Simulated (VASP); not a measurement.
# MnO (P-6m2) in VASP: notebook, part 2 of 2

VASP 6.6.1. Earlier steps stand in the parts before.

## (4) Single point, PBE+U

INCAR reads:

```
PREC = Accurate ; ENCUT = 520
EDIFF = 1E-6 ; ISMEAR = 0
SIGMA = 0.05 ; LREAL = False
LASPH = True ; NELM = 150
ALGO = Fast ; ISIF = 2
LWAVE = False ; LCHARG = False
LMAXMIX = 4 ; LDAU = True
LDAUTYPE = 2 ; LDAUL = 2 -1
LDAUU = 2 0 ; LDAUJ = 0 0
LDAUPRINT = 1 ; GGA = PE
NBANDS = 16
```

KPOINTS reads:

```
regular mesh
0
Gamma
  7 7 7
```

POSCAR reads:

```
MnO
1.0
    2.9694859100      0.0000000000      0.0000000000
   -1.4847429600      2.5716502300      0.0000000000
    0.0000000000      0.0000000000      2.8980711300
Mn O
1 1
Direct
    0.0000000000      0.0000000000      0.0000000000
    0.6666666667      0.3333333333      0.5000000000
```

Potentials or basis: VASP PAW PBE potentials, release 64 (Mn_pv, O).

On the command line:

```console
> cat potpaw_PBE.64/Mn_pv/POTCAR potpaw_PBE.64/O/POTCAR > POTCAR
> mpirun -np 1 vasp_std > vasp.out
```

OUTCAR:

```text
PREC = Accurate
   ENCUT = 520
   EDIFF = 1E-6
   ISMEAR = 0
   LREAL = False
   LASPH = True
   NELM = 150
   ISIF = 2
   GGA = PE

 ion  position               nearest neighbor table
   1  0.000  0.000  0.000-   2 2.24   2 2.24   2 2.24   2 2.24   2 2.24   2 2.24
   2  0.667  0.333  0.500-   1 2.24   1 2.24   1 2.24   1 2.24   1 2.24   1 2.24

  LATTYP: Found a hexagonal cell.
 ALAT       =     2.9694859100
 C/A-ratio  =     0.9759504567

  Lattice vectors:

 A1 = (   2.9694859100,   0.0000000000,   0.0000000000)
 A2 = (  -1.4847429600,   2.5716502300,   0.0000000000)
 A3 = (   0.0000000000,   0.0000000000,   2.8980711300)

Analysis of symmetry for initial positions (statically):
=====================================================================
 Subroutine PRICEL returns:
 Original cell was already a primitive cell.

 Routine SETGRP: Setting up the symmetry group for a
 hexagonal supercell.

 Subroutine GETGRP returns: Found 12 space group operations
 (whereof 12 operations were pure point group operations)
 out of a pool of 24 trial point group operations.

The static configuration has the point symmetry D_3h.

Analysis of symmetry for dynamics (positions and initial velocities):
=====================================================================
 Subroutine PRICEL returns:
 Original cell was already a primitive cell.

 Routine SETGRP: Setting up the symmetry group for a
 hexagonal supercell.

 Subroutine GETGRP returns: Found 12 space group operations
 (whereof 12 operations were pure point group operations)
 out of a pool of 24 trial point group operations.

The dynamic configuration has the point symmetry D_3h.

 Subroutine INISYM returns: Found 12 space group operations
 (whereof 12 operations are pure point group operations),
 and found     1 'primitive' translations

----------------------------------------------------------------------------------------

                                     Primitive cell

  volume of cell :      22.1311

  direct lattice vectors                    reciprocal lattice vectors
     2.969485910  0.000000000  0.000000000     0.336758628  0.194427685  0.000000000
    -1.484742960  2.571650230  0.000000000     0.000000000  0.388855369  0.000000000
     0.000000000  0.000000000  2.898071130     0.000000000  0.000000000  0.345057093

  length of vectors
     2.969485910  2.969485909  2.898071130     0.388855369  0.388855369  0.345057093

  position of ions in fractional coordinates (direct lattice)
     0.000000000  0.000000000  0.000000000
     0.666666667  0.333333333  0.500000000

  ion indices of the primitive-cell ions
   primitive index   ion index
                 1           1
                 2           2
[... 88 lines left out ...]
   EFERMI_NEDOS =   21; number of points for ismear=-14 and -15
   IALGO  =     68    algorithm
   IMIX   =      4    mixing-type and parameters
     AMIX     =   0.40;   BMIX     =  1.00
     AMIX_MAG =   1.60;   BMIX_MAG =  1.00
  volume/ion in A,a.u.               =      11.07        74.67
  Fermi-wavevector in a.u.,A,eV,Ry     =   1.555937  2.940294 32.938881  2.420939
  Thomas-Fermi vector in A             =   2.659805
   LORBIT       =      0    0 simple, 1 ext, 2 COOP (PROOUT), +10 PAW based schemes
 LDA+U is selected, type is set to LDAUTYPE =  2
   angular momentum for each species LDAUL =     2   -1
   U (eV)           for each species LDAUU =   2.0  0.0
   J (eV)           for each species LDAUJ =   0.0  0.0
   GGA     = PE    functional components
   LHFCALC =     F    Hartree Fock is set to
   AEXX    =    0.0000 exact exchange contribution
   IVDW    =     0    specifies the selected vdW correction
   LEPSILON=     F    determine dielectric tensor
   LRPA    =     F    only Hartree local field effects (RPA)
 non-spin polarized calculation
 RMM-DIIS sequential band-by-band and
 Gauss-broadening in eV      SIGMA  =   0.05
  energy-cutoff  :      520.00
  volume of cell :       22.13
 maximum number of plane-waves:       617
 NGX is ok and might be reduce to    24
   NGX = 11   NGY = 11   NGZ = 11

atom =   1  type =  1  l = 2

 onsite density matrix

spin component  1

  0.6341 -0.0000  0.0000 -0.0000  0.0000
 -0.0000  0.1749 -0.0000 -0.0000 -0.0000
  0.0000 -0.0000  0.9036 -0.0000 -0.0000
 -0.0000 -0.0000 -0.0000  0.1749  0.0000
  0.0000 -0.0000 -0.0000  0.0000  0.6341

spin component  2

  0.6341 -0.0000  0.0000 -0.0000  0.0000
 -0.0000  0.1749 -0.0000 -0.0000 -0.0000
  0.0000 -0.0000  0.9036 -0.0000 -0.0000
 -0.0000 -0.0000 -0.0000  0.1749  0.0000
  0.0000 -0.0000 -0.0000  0.0000  0.6341

 occupancies and eigenvectors

  o =  0.1749  v =  0.0000  0.9074 -0.0000  0.4203  0.0000  0.0000  0.0000  0.0000  0.0000  0.0000      0.0000  0.0000  0.0000  0.0000  0.0000  0.0000  0.0000  0.0000  0.0000  0.0000
  o =  0.1749  v =  0.0000  0.0000  0.0000  0.0000  0.0000  0.0000  0.9074 -0.0000  0.4203  0.0000      0.0000  0.0000  0.0000  0.0000  0.0000  0.0000  0.0000  0.0000  0.0000  0.0000
  o =  0.1749  v = -0.0000  0.4203 -0.0000 -0.9074 -0.0000  0.0000  0.0000  0.0000  0.0000  0.0000      0.0000  0.0000  0.0000  0.0000  0.0000  0.0000  0.0000  0.0000  0.0000  0.0000
  o =  0.1749  v =  0.0000  0.0000  0.0000  0.0000  0.0000 -0.0000  0.4203 -0.0000 -0.9074 -0.0000      0.0000  0.0000  0.0000  0.0000  0.0000  0.0000  0.0000  0.0000  0.0000  0.0000
  o =  0.6341  v =  0.0000  0.0000  0.0000  0.0000  0.0000  0.8462  0.0000 -0.0000  0.0000 -0.5328      0.0000  0.0000  0.0000  0.0000  0.0000  0.0000  0.0000  0.0000  0.0000  0.0000
  o =  0.6341  v =  0.0000  0.0000  0.0000  0.0000  0.0000  0.5328 -0.0000  0.0000 -0.0000  0.8462      0.0000  0.0000  0.0000  0.0000  0.0000  0.0000  0.0000  0.0000  0.0000  0.0000
  o =  0.6341  v =  0.5328 -0.0000  0.0000 -0.0000  0.8462  0.0000  0.0000  0.0000  0.0000  0.0000      0.0000  0.0000  0.0000  0.0000  0.0000  0.0000  0.0000  0.0000  0.0000  0.0000
  o =  0.6341  v =  0.8462  0.0000 -0.0000  0.0000 -0.5328  0.0000  0.0000  0.0000  0.0000  0.0000      0.0000  0.0000  0.0000  0.0000  0.0000  0.0000  0.0000  0.0000  0.0000  0.0000
  o =  0.9036  v = -0.0000 -0.0000 -1.0000  0.0000  0.0000  0.0000  0.0000  0.0000  0.0000  0.0000      0.0000  0.0000  0.0000  0.0000  0.0000  0.0000  0.0000  0.0000  0.0000  0.0000
  o =  0.9036  v =  0.0000  0.0000  0.0000  0.0000  0.0000 -0.0000 -0.0000 -1.0000  0.0000  0.0000      0.0000  0.0000  0.0000  0.0000  0.0000  0.0000  0.0000  0.0000  0.0000  0.0000

 number of electron      18.9999981 magnetization

 Free energy of the ion-electron system (eV)
  ---------------------------------------------------
  ext. energy  EPLUGINS =         0.00000000
  ---------------------------------------------------
  free energy    TOTEN  =       -12.13862822 eV

  energy without entropy =      -12.13299681  energy(sigma->0) =      -12.13581252

 E-fermi :   6.6835     XC(G=0): -11.9712

 val. band max:        6.6719900238   @ k =   0.2857   0.2857   0.0000
 cond. band min:       6.6888075584   @ k =   0.2857   0.1429   0.1429
 fundamental gap:      0.0168175346
 Fermi energy:         6.6835406946

 k-point     1 :       0.0000    0.0000    0.0000
  band No.  band energies     occupation
      1     -41.8383      2.00000
      2     -41.3737      2.00000
      3     -41.3737      2.00000
      4     -13.1157      2.00000
      5       2.6357      2.00000
      6       2.6357      2.00000
[... 433 lines left out ...]
      3     -41.4197      2.00000
      4     -11.9886      2.00000
      5       0.6412      2.00000
      6       1.1152      2.00000
[... 8 lines left out ...]
     15      18.7044      0.00000
     16      19.7051      0.00000

 [... further k-points ...]

------------------------ aborting loop because EDIFF is reached ----------------------------------------

  FORCE on cell =-STRESS in cart. coord.  units (eV):
  Direction    XX          YY          ZZ          XY          YZ          ZX
  --------------------------------------------------------------------------------------
  -------------------------------------------------------------------------------------
  Total       -4.4864546     -4.4864546     -3.8052518      0.0000000     -0.0000000      0.0000000
  in kB     -324.7967295   -324.7967285   -275.4810774      0.0000006     -0.0000000      0.0000000
  external PRESSURE =    -308.3581785 kB  Pullay stress =       0.0000000 kB

 VOLUME and BASIS-vectors are now :
 -----------------------------------------------------------------------------
  energy-cutoff  :      520.00
  volume of cell :       22.13
      direct lattice vectors                 reciprocal lattice vectors
     2.969485910  0.000000000  0.000000000     0.336758628  0.194427685  0.000000000
    -1.484742960  2.571650230  0.000000000     0.000000000  0.388855369  0.000000000
     0.000000000  0.000000000  2.898071130     0.000000000  0.000000000  0.345057093

 POSITION                                       TOTAL-FORCE (eV/Angst)
 -----------------------------------------------------------------------------------
      0.00000      0.00000      0.00000        -0.000000     -0.000000      0.000000
      1.48474      0.85722      1.44904         0.000000      0.000000      0.000000
 -----------------------------------------------------------------------------------
    total drift:                               -0.000000      0.000000      0.000000

  FREE ENERGIE OF THE ION-ELECTRON SYSTEM (eV)
  ---------------------------------------------------
  free  energy   TOTEN  =       -12.1386282233 eV

  energy  without entropy=      -12.1329968108  energy(sigma->0) =      -12.13581252
```

OSZICAR:

```text
N       E                     dE             d eps       ncg     rms          rms(c)
DAV:   1     0.155423316525E+03    0.15542E+03   -0.11034E+04  1024   0.138E+03
DAV:   2    -0.825610919317E+01   -0.16368E+03   -0.15709E+03  1136   0.366E+02
DAV:   3    -0.148773862346E+02   -0.66213E+01   -0.65772E+01  1056   0.815E+01
[... 13 lines left out ...]
RMM:  59    -0.121386448731E+02    0.33203E-05   -0.15932E-06   776   0.137E-02    0.370E-02
RMM:  60    -0.121386324659E+02    0.12407E-04   -0.19813E-06   831   0.139E-02    0.352E-02
RMM:  61    -0.121385861492E+02    0.46317E-04   -0.77527E-06  1201   0.247E-02    0.446E-02
RMM:  62    -0.121386278721E+02   -0.41723E-04   -0.30103E-06   971   0.189E-02    0.160E-02
RMM:  63    -0.121386282233E+02   -0.35120E-06   -0.35889E-07   642   0.630E-03
   1 F= -.12138628E+02 E0= -.12135813E+02  d E =-.563141E-02
```

Wall time 36 s (1 thread of Intel Xeon Platinum 8488C (Sapphire Rapids), shared host); peak memory 0.13 GiB.

Results:

```yaml
Free_energy: -12.1386 eV
Pressure: -30.8 GPa
Band_gap_on_the_k_mesh: none (metal or under the smearing width)
```

Eigenvalues of the final occupation matrices:
| site | spin | trace | eigenvalues |
| --- | --- | --- | --- |
| site 1 d | 1 | 2.52 | 0.17 0.17 0.63 0.63 0.90 |
| site 1 d | 2 | 2.52 | 0.17 0.17 0.63 0.63 0.90 |

Caveat: the pressure on the cell as given is tens of GPa; an odd number of electrons without spin polarisation forces a metal; a magnetic or distorted state may lie lower; the run has no spin polarisation; U without spin polarisation on a metal has little footing. Spin polarisation is off, so any magnetic state and its effect on volume and gap are missing.
